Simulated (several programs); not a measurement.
# What each method gives for AlGaN2 (ordering on rocksalt)

AlGaN2 as one 4-atom ordering (P4/mmm) on the rocksalt lattice, relaxed with r2SCAN in the unnamed code, was computed with several methods. It is tetragonal, P4/mmm (No. 123); conventional cell a = 2.923 Å, c = 4.137 Å, 8.83 Å³ an atom. Al has 6 N at 2.07 Å; N has 4 Ga at 2.07 Å and 2 Al at 2.07 Å; Ga has 6 N at 2.07 Å; N has 4 Al at 2.07 Å and 2 Ga at 2.07 Å. These are computed values for a spin-unpolarised cell that may be hypothetical; none is a measurement.

```cif
data_structure
_symmetry_space_group_name_H-M 'P4/mmm'
_symmetry_Int_Tables_number 123
_cell_length_a 2.9226
_cell_length_b 2.9226
_cell_length_c 4.1372
_cell_angle_alpha 90.000
_cell_angle_beta 90.000
_cell_angle_gamma 90.000
_cell_volume 35.34
loop_
_atom_site_label
_atom_site_type_symbol
_atom_site_symmetry_multiplicity
_atom_site_Wyckoff_symbol
_atom_site_fract_x
_atom_site_fract_y
_atom_site_fract_z
_atom_site_occupancy
Al1 Al 1 a 0.00000 0.00000 0.00000 1
N1 N 1 b 0.00000 0.00000 0.50000 1
Ga1 Ga 1 d 0.50000 0.50000 0.50000 1
N2 N 1 c 0.50000 0.50000 0.00000 1
```

Gaps and times are for a single point on this cell; volume and bulk modulus come from each method's own relaxation or energy curve at fixed shape, which is too stiff where a cell has free coordinates or axes. Times are rough, from shared hosts (AMD EPYC 7R43 64-Core Processor; Arm Neoverse V1), and each method has its own mesh and cell size. A dagger marks a closed or tiny gap in a crystal that DFT finds insulating: a failure of the method or a wrong SCF state. A double dagger marks a value from a curve with shape and coordinates held. A star marks a curve whose lowest point is an end point. PM6 (MOPAC), PM7 (MOPAC), GFN1-xTB (tblite), GFN2-xTB (tblite) treat a cluster of cells at its zone centre, which samples few k points: where these miss a band edge, the gap comes out too large for that reason alone. Gaps from k meshes are read at a limited set of points (mesh, symmetry points, PBE's band edges), so each method's own least gap may be somewhat smaller. xTB and the PM methods were fitted mostly to molecules, and can miss a solid's gap by electronvolts. Minimal bases can be far off for gaps. Times of the plane-wave ladder aren't listed, since it ran on unlike processors and cards. GLLB-SC's gap includes the derivative discontinuity. G0W0 is at finite bands, cutoff and mesh. d marks a direct gap, i an indirect one (no mark: not told apart), a dash a value that wasn't computed or didn't pass its checks.

```
                               method              kind  gap (eV)  own volume (Å³/atom)  bulk modulus (GPa)  atoms computed  processor time
 light PBE (260 eV and a coarse mesh)  light plane-wave    1.11 i                     –                   –               4          0.89 s
                                  PBE         semilocal    1.18 i                  9.10                232‡               4               –
                          PM7 (MOPAC)    semi-empirical      3.61                     –                   –         cluster               –
                          PM6 (MOPAC)    semi-empirical      3.25                     –                   –         cluster               –
                               r2SCAN         semilocal    1.75 i                  8.83                261‡               4               –
                    GFN1-xTB (tblite)     tight binding     0.00†                     –                   –         cluster               –
                       PBE/SZV (CP2K)       small basis    0.15 i                9.67*‡               202*‡               4               –
                       GLLB-SC (GPAW)   model potential      2.48                     –                   –               4               –
                    GFN2-xTB (tblite)     tight binding      2.31                 8.28‡                235‡         cluster               –
                              PBE+SOC         semilocal    1.18 i                     –                   –               4               –
               PBE/single zeta (GPAW)       small basis    1.08 i                     –                   –               4               –
                      PBE/DZVP (CP2K)       small basis    1.06 i                 9.17‡                229‡               4               –
G0W0@r2SCAN (140 eV screening cutoff)         many-body      2.56                     –                   –               4               –
                                 PBE0            hybrid    3.25 i                     –                   –               4               –
 G0W0@HSE06 (140 eV screening cutoff)         many-body      2.90                     –                   –               4               –
                                HSE06            hybrid    2.55 i                     –                   –               4               –
   G0W0@PBE (210 eV screening cutoff)         many-body      2.17                     –                   –               4               –
```

Against HSE06 (2.55 eV) and with closed or daggered gaps left aside, the nearest gap at the points sampled is that of G0W0@r2SCAN (140 eV screening cutoff) (+0.01 eV) and the farthest that of PBE/SZV (CP2K) (-2.40 eV). HSE06 is only a yardstick of convenience, and nearness to it can be luck.

Volumes against r2SCAN's: PBE +3.0 %.

Only the rows marked +SOC include spin-orbit coupling.
